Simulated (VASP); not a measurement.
The system is Ga2AsN.

```xyz
16
Lattice="-2.5643 -5.1286 2.5643 2.5643 2.5643 5.1286 -5.1286 5.1286 0.0000" Properties=species:S:1:pos:R:3 pbc="T T T"
Ga    0.0000    0.0000    0.0000
Ga   -2.5643    2.5643    0.0000
Ga   -2.5643    0.0000    2.5643
Ga    0.0000    2.5643    2.5643
Ga    0.0000    0.0000    5.1286
Ga   -5.1286    2.5643    2.5643
Ga   -2.5643    5.1286    2.5643
Ga   -2.5643    2.5643    5.1286
N    -1.2821    1.2821    1.2821
N    -1.2821   -1.2821    3.8464
N    -3.8464    3.8464    1.2821
N    -3.8464    1.2821    3.8464
As    1.2821    1.2821    3.8464
As   -1.2821    3.8464    3.8464
As   -1.2821    1.2821    6.4107
As   -3.8464    3.8464    6.4107
```

The cell comes from a database or a generator and needn't be the stable form of this composition.

| Quantity | Value |
| --- | --- |
| Program | VASP 6.6.1 |
| Task | relaxation of cell and atoms |
| Functional | PBEsol |
| Potentials or basis | VASP PAW PBE potentials, release 64 (Ga_d, N, As) |
| Cutoff | 600 eV |
| k mesh | 2 × 2 × 2 |
| Occupations | gaussian, width 0.02 eV |
| Spin | no spin polarisation |

At the start: pressure 4.1 GPa; volume 16.86 Å³/atom.

Task: How do energy, volume and symmetry change on relaxing?

Result: Over 25 steps the energy falls by 413.8 meV/atom and the volume is 16.27 Å³/atom (-3.5 %); space group Cm (No. 8, to 0.05 Å).

Step by step:
```tsv
step	energy change (eV)	largest force (eV/Å)	pressure (GPa)	volume (Å³)
1	0.0000	4.9160	4.09	269.79
2	-4.7716	1.8468	-6.74	286.95
3	-4.9433	1.1249	-8.35	291.51
4	-6.0562	1.9248	2.89	256.73
5	-6.1258	1.5312	0.18	262.84
6	-6.4509	0.6643	1.23	258.31
7	-6.4518	0.6877	1.33	258.04
8	-6.5436	0.3677	-0.56	261.98
9	-6.5437	0.3561	-0.52	261.89
10	-6.5746	0.2731	0.01	260.64
11	-6.5799	0.2234	0.32	259.92
12	-6.5999	0.1481	0.03	260.43
13	-6.6005	0.1592	-0.02	260.53
14	-6.6085	0.0768	-0.08	260.61
15	-6.6102	0.1264	-0.11	260.66
16	-6.6137	0.0748	0.13	260.15
17	-6.6137	0.0803	0.16	260.09
18	-6.6170	0.0741	-0.05	260.55
19	-6.6173	0.0803	-0.15	260.77
20	-6.6192	0.0351	0.04	260.23
21	-6.6193	0.0351	0.06	260.18
22	-6.6199	0.0342	-0.01	260.34
23	-6.6199	0.0347	-0.01	260.34
24	-6.6202	0.0236	-0.01	260.35
25	-6.6202	0.0181	-0.01	260.35
```

Final structure:
```
CELL_PARAMETERS angstrom
-2.52352 -5.04102 2.50685
2.56853 2.57350 5.16774
-5.00318 5.01803 -0.00250
ATOMIC_POSITIONS crystal
Ga 0.04929 0.06014 0.01200
Ga 0.04929 0.06014 0.51200
Ga 0.47263 0.27592 0.36817
Ga 0.95147 0.45359 0.23815
Ga 0.52564 0.69629 0.13135
Ga 0.47263 0.27592 0.86817
Ga 0.95147 0.45359 0.73815
Ga 0.52564 0.69629 0.63135
N 0.13440 0.21567 0.28316
N 0.60925 0.41143 0.15239
N 0.13440 0.21567 0.78316
N 0.60925 0.41143 0.65239
As 0.11844 0.68961 0.03010
As 0.11844 0.68961 0.53010
As 0.63888 0.94736 0.40968
As 0.63888 0.94736 0.90968
```

Caveat: the k mesh is coarse (spacing up to 0.53 Å⁻¹), so the values aren't converged; the PAW data sets were made with another functional, which shifts forces and pressure a little.

Run time: the PBEsol cell relaxation behind this (16 atoms in its input) took 23 min of wall time on 8 MPI ranks of Intel Xeon Platinum 8175M (Skylake/Cascade Lake). Command: `mpirun -np 8 vasp_std > vasp.out`. The host was shared, so the time is rough.
